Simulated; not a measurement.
# BaO (rocksalt type): how the settings move a relaxation

Aim: see which settings change the result for BaO (rocksalt type), by how much, and at what cost.

Program: an electronic-structure code. Level of theory: reference: DFT, LDA, PAW with the program's default frozen-core files, scalar-relativistic. These are calculated values, not measurements.

## 1. The starting structure

The structure is cubic, space group Fm-3m (No. 225). The conventional cell has a = 5.403 Å, b = 5.403 Å, c = 5.403 Å, α = 90.00°, β = 90.00°, γ = 90.00°. Ba (site symmetry m-3m) has 6 O at 2.70 Å in its first shell of neighbours. Around O (site symmetry m-3m) lie 6 Ba at 2.70 Å.

As a file:

```
CELL_PARAMETERS angstrom
0.00000 2.70165 2.70165
2.70165 0.00000 2.70165
2.70165 2.70165 0.00000
ATOMIC_POSITIONS crystal
Ba 0.00000 0.00000 0.00000
O 0.50000 0.50000 0.50000
```

## 2. Reference

Input file input.yaml:

```yaml
crystal:
  lattice:
    - [0.0, 2.7016478281, 2.7016478281]
    - [2.7016478281, 0.0, 2.7016478281]
    - [2.7016478281, 2.7016478281, 0.0]
  atoms:
    - { symbol: Ba, position: [0.0, 0.0, 0.0] }
    - { symbol: O, position: [0.5, 0.5, 0.5] }
kpoints:
  mp_grid: { grid: [12, 12, 12] }
scf:
  occupations: { method: fermi_dirac, width: 0.08 }
hamiltonian:
  xc: lda
  pseudopotentials: { kind: paw }
output:
  forces: true
  stress: true
  write_density: true
  write_potential: true
  elf: true
  volumetric_format: npy
relax:
  f_tol: 0.005
  max_steps: 40
  cell: {}
```

The run is started by

```
> dft run input.yaml --threads 1 --pin off --max-ram 2048MiB --backend cpu --events-out ev --progress --plain --runs-dir out
```

Excerpt of the output:

```text
[...]
Basis set: ecut = 420 eV, 749 PW (Γ)
[...]
k-points: 72 of 1728
[...]
SCF iter   1: F=—  HF=-6337.618117 eV  |F-HF|=—  |Δ(HF+E_count)|=         —  Δρ=1.43e-2  dr2=8.66e-2  ethr=1.77e-3  ⟨swp⟩=7.7  Hψ=6973  notcnv=0
preconditioner: auto → none  [insulator: Δε(μ)=1.370 eV  Ē_g=13.281 eV  σ=0.080 eV  W_gap=1.00  n_scr=14 (ndim 8)  ℏωp=22.1 eV  f_vac=0.000  D(μ)=0.00/eV (n_scr^D=0)  ε∞_Penn≈3.8]
SCF iter   2: F=—  HF=-6337.599233 eV  |F-HF|=—  |Δ(HF+E_count)|=   1.89e-2  Δρ=2.82e-3  dr2=3.31e-3  ethr=5.41e-4  ⟨swp⟩=2.4  Hψ=1859  notcnv=0
[...]
relax step   1: F+E_penalty+E_count = -6337.59856154 eV  Δ(F+E_penalty+E_count) = +0.000e0 eV  max|allowed force component| = 1.216e-29 eV/Å  Δτ_max = 0.0000 Å  P = +1.512 GPa  Ω = 39.438 Å³  (6 SCF iters, dr2 threshold 1.00e-7 eV, accepted)
[...]
Basis set: ecut = 420 eV, 869 PW (Γ)
[...]
relax step   2: F+E_penalty+E_count = -6337.58423976 eV  Δ(F+E_penalty+E_count) = +1.432e-2 eV  max|allowed force component| = 1.085e-29 eV/Å  Δτ_max = 0.0000 Å  P = -2.824 GPa  Ω = 41.431 Å³  energy of the carried Pulay correction = -5.038e-3 eV  (6 SCF iters
[...]
relax step   3: F+E_penalty+E_count = -6337.59980305 eV  Δ(F+E_penalty+E_count) = -1.242e-3 eV  max|allowed force component| = 6.258e-29 eV/Å  Δτ_max = 0.0000 Å  P = -0.075 GPa  Ω = 40.111 Å³  energy of the carried Pulay correction = -1.729e-3 eV  (6 SCF iters
[...]
relax step   4: F+E_penalty+E_count = -6337.59989269 eV  Δ(F+E_penalty+E_count) = -8.963e-5 eV  max|allowed force component| = 4.832e-30 eV/Å  Δτ_max = 0.0000 Å  P = -0.002 GPa  Ω = 40.079 Å³  energy of the carried Pulay correction = -1.647e-3 eV  (7 SCF iters
[...]
relax step   5: F+E_penalty+E_count = -6337.60162341 eV  Δ(F+E_penalty+E_count) = -1.731e-3 eV  max|allowed force component| = 6.147e-30 eV/Å  Δτ_max = 0.0000 Å  P = +0.071 GPa  Ω = 40.079 Å³  stress off target by 7.06e-2 GPa  SCF on the basis re-selected at t
[...]
relax step   6: F+E_penalty+E_count = -6337.60155016 eV  Δ(F+E_penalty+E_count) = +7.326e-5 eV  max|allowed force component| = 1.003e-29 eV/Å  Δτ_max = 0.0000 Å  P = +0.002 GPa  Ω = 40.110 Å³  energy of the carried Pulay correction = -8.032e-5 eV  (7 SCF iters
[...]
SCF iter   6: F=—  HF=-6337.601601 eV  |F-HF|=—  |Δ(HF+E_count)|=  5.46e-11  Δρ=3.51e-7  dr2=4.84e-11  ethr=2.13e-12  ⟨swp⟩=1.8  Hψ=968  notcnv=0
SCF iter   7: F=-6337.601601 eV  HF=-6337.601601 eV  |F-HF|=9.09e-13  |Δ(HF+E_count)|=  1.18e-11  Δρ=9.51e-8  dr2=3.54e-12  ethr=1.00e-12  ⟨swp⟩=5.6  Hψ=3646  notcnv=0
[...]
relax step   7: F+E_penalty+E_count = -6337.60160075 eV  Δ(F+E_penalty+E_count) = -5.059e-5 eV  max|allowed force component| = 5.884e-30 eV/Å  Δτ_max = 0.0000 Å  P = +0.004 GPa  Ω = 40.110 Å³  stress off target by 3.54e-3 GPa  SCF on the basis re-selected at t
[...]
SCF converged after 7 iterations
Free energy (F): -6337.601601 eV
[...]
E sigma→0 (E₀):  -6337.601600 eV
[...]
Fermi energy:    9.926150 eV
[...]
  P = ⅓ Tr σ = 0.0035 GPa (0.035 kbar)
[...]
--- Relaxed structure (5 steps of the walk, 4 accepted, 2 SCFs on fresh bases) ---
[...]
```

Wall time 5.3 s (1 thread of AMD EPYC 9R45 (Zen 5), shared host); peak memory 0.4 GiB.

## 3. Changed: lower_state_search off

Changes to input.yaml since step 2:

```diff
@@ -12,2 +12,3 @@
   occupations: { method: fermi_dirac, width: 0.08 }
+  lower_state_search: "off"
 hamiltonian:
```

The run is started by

```
> dft run input.yaml --threads 1 --pin off --max-ram 2048MiB --backend cpu --events-out ev --progress --plain --runs-dir out
```

Output (excerpt; [...] marks lines left out):

```text
[...]
Pseudopotentials: kind: paw
Pseudopotential: Ba, paw, valence charge 10, recommended cutoff 420 eV (normal)
Pseudopotential: O, paw, valence charge 6, recommended cutoff 420 eV (normal)
Functional definition: SPW92
[...]
Crystal: 2 atoms, lattice volume = 39.438 Å³
Basis set: ecut = 420 eV, 749 PW (Γ)
Bands: 12, of which v1, the nominal top of the filled ones, is band 8 counted from 1 (7 counted from 0)
Symmetry: 48 space group operations
Space group: Fm-3m (ITA 225), of the structure as read, at distance tolerance 3.4e-5 Å
k-points: 72 of 1728
[...]
SCF iter   1: F=—  HF=-6337.618117 eV  |F-HF|=—  |Δ(HF+E_count)|=         —  Δρ=1.43e-2  dr2=8.66e-2  ethr=1.77e-3  ⟨swp⟩=7.7  Hψ=6973  notcnv=0
[...]
relax step   1: F+E_penalty+E_count = -6337.59856154 eV  Δ(F+E_penalty+E_count) = +0.000e0 eV  max|allowed force component| = 1.216e-29 eV/Å  Δτ_max = 0.0000 Å  P = +1.512 GPa  Ω = 39.438 Å³  (6 SCF iters, dr2 threshold 1.00e-7 eV, accepted)
[...]
relax step   6: F+E_penalty+E_count = -6337.60155016 eV  Δ(F+E_penalty+E_count) = +7.326e-5 eV  max|allowed force component| = 1.003e-29 eV/Å  Δτ_max = 0.0000 Å  P = +0.002 GPa  Ω = 40.110 Å³  energy of the carried Pulay correction = -8.032e-5 eV  (7 SCF iters, accepted)
[...]
relax step   7: F+E_penalty+E_count = -6337.60160075 eV  Δ(F+E_penalty+E_count) = -5.059e-5 eV  max|allowed force component| = 5.884e-30 eV/Å  Δτ_max = 0.0000 Å  P = +0.004 GPa  Ω = 40.110 Å³  stress off target by 3.54e-3 GPa  SCF on the basis re-selected at this cell (its energy is not [...]
SCF converged after 7 iterations
Free energy (F): -6337.601601 eV
[...]
E sigma→0 (E₀):  -6337.601600 eV
Entropy (-TS):   -0.000001 eV (-0.000 meV/atom)
Fermi energy:    9.926150 eV
[...]
--- Forces (eV/Å), atoms counted from 1 ---
  atom   1  Ba     0.00000000    -0.00000000     0.00000000
  atom   2  O      0.00000000    -0.00000000     0.00000000
[...]
--- Stress (GPa, compression-positive) ---
        0.003538      -0.000000      -0.000000
       -0.000000       0.003538      -0.000000
       -0.000000      -0.000000       0.003538
  P = ⅓ Tr σ = 0.0035 GPa (0.035 kbar)
--- Band table (eV; the first three rows and the last of 72) ---
  k-point 0: bands = ["-16.7588", "-5.8756", "-1.0825", "-1.0825", "-1.0825", "8.3730", "8.3730", "8.3730", "12.6143", "13.6485", "13.6485", "13.6485"]
[...]
--- Relaxed structure (5 steps of the walk, 4 accepted, 2 SCFs on fresh bases) ---
  F+E_penalty+E_count = -6337.60160075 eV   max|allowed force component| = 5.884e-30 eV/Å   (the final SCF, on the basis selected at the relaxed cell)
  cell:  # Å, volume = 40.1099 Å³
    - [-2.1910099741451035e-33, 2.7169011124571334, 2.7169011124571334]
    - [2.7169011124571334, -9.681206862501624e-34, 2.7169011124571334]
    - [2.7169011124571334, 2.7169011124571334, 1.1209818472370297e-33]
  atoms:
    - { symbol: Ba, position: [2.4740113681833866e-46, -2.299154287116191e-46, -2.441931372622477e-46] }
    - { symbol: O, position: [0.5, 0.5, 0.5] }
```

Run time: 5.3 s. Hardware: 1 thread of AMD EPYC 9R45 (Zen 5), shared host; peak memory 0.41 GiB.

The changed input (search for lower states) leaves the energy the same to the digits printed.

(Part 1 of 2 ends here.)
